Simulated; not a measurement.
Al₃Cu: rattling a relaxed structure

It was reached by relaxing an invented guess, and it needn't be the stable form of this composition.

Theory: DFT PBE, scalar-relativistic, plane waves, PAW. Plane waves to 420 eV, a k mesh through Γ of 10×10×16 on the computed 4-atom cell and Gaussian smearing (0.10 eV); no spin polarisation.

The cell below (4 atoms, space group Cmmm (No. 65)) is relaxed within its symmetry.

```
Al Cu
1.0
     2.74493   -3.89625    0.00000
     2.74493    3.89625    0.00000
     0.00000    0.00000    2.82675
Al Cu
3 1
Cartesian
  1.3725 1.9481 0.0000
  1.3725 -1.9481 0.0000
  2.7449 0.0000 1.4134
  0.0000 0.0000 1.4134
```

For the test a repeat of it with 8 atoms (edges 2.83, 4.77, 9.11 Å) was strained at random (σ = 1.5 % a component), the atoms were moved at random (σ = 0.15 Å), and all was relaxed again on a coarse 8×6×4 mesh (in the run’s order of axes) with 0.20 eV smearing, with no symmetry imposed.

Q: What happens?

A: It returns, within 2 meV/atom of the unmoved cell on that mesh and with the same symmetry when read at 0.1 Å (P2/m at 0.01 Å, so small strains and shifts remain). So it is stable against the distortions that fit this cell and that this random move excites. Modes that don't fit the cell aren't tested.

Wall times, where recorded: PBE single point (8 atoms), 15 s; PBE cell relaxation (2 runs, 4 to 8 atoms), 35 s to 4.3 min each. They ran on one thread of Arm Neoverse V2. The times give a sense of scale, and aren't a controlled comparison. The hosts were shared, so the times are rough. The program was a development build.
